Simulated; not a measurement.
Theory: DFT PBE, scalar-relativistic, plane waves, PAW. Settings: cutoff 420 eV, Γ-centred meshes spaced at most about 0.3 Å⁻¹, and about 0.25 Å⁻¹ or finer for metals (2π included), Gaussian smearing. No spin polarisation.

Temperature and zero-point effects are left out.

Question: Which of these relaxed structures of Al3BN2 is the lowest in energy?
1.

```
Al B N
1.0
     2.65247   -2.66010    0.00000
     2.65247    2.66010    0.00000
     0.00000    0.00000    5.45353
Al B N
3 1 2
Direct
  0.00000 0.00000 0.50000
  0.74530 0.74530 0.00000
  0.25470 0.25470 0.00000
  0.50000 0.50000 0.50000
  0.24584 0.75416 0.00000
  0.75416 0.24584 0.00000
```

2.

```
Al B N
1.0
     2.86704    0.00000    0.00000
    -1.43352    2.48293    0.00000
     0.00000    0.00000   15.74364
Al B N
6 2 4
Direct
  0.00000 0.00000 0.00000
  0.00000 0.00000 0.50000
  0.33333 0.66667 0.15008
  0.66667 0.33333 0.65009
  0.33333 0.66667 0.34991
  0.66667 0.33333 0.84991
  0.00000 0.00000 0.25000
  0.00000 0.00000 0.75000
  0.33333 0.66667 0.57459
  0.66667 0.33333 0.07459
  0.33333 0.66667 0.92541
  0.66667 0.33333 0.42541
```

Answer: 2. The other, cell 1, lies 0.79 eV/atom higher. Forms: cell 2 P6_3/mmc; cell 1 Cmmm. Counting B or N atoms around Al (for each partner element, those within 1.25 times its shortest distance or 1.15 times the sum of covalent radii, where it is the nearest in units of that sum or under 1.3; the shortest distance is added where it is long for a bond; a slash parts the counts of unlike sites): cell 2 has Al 6; cell 1 has Al 4/4 from 2.7 Å. Both come from invented guesses.

Cells relaxed within their symmetry can be saddle points. Some types were kept out of the candidates beforehand, so the set may lack a known form.
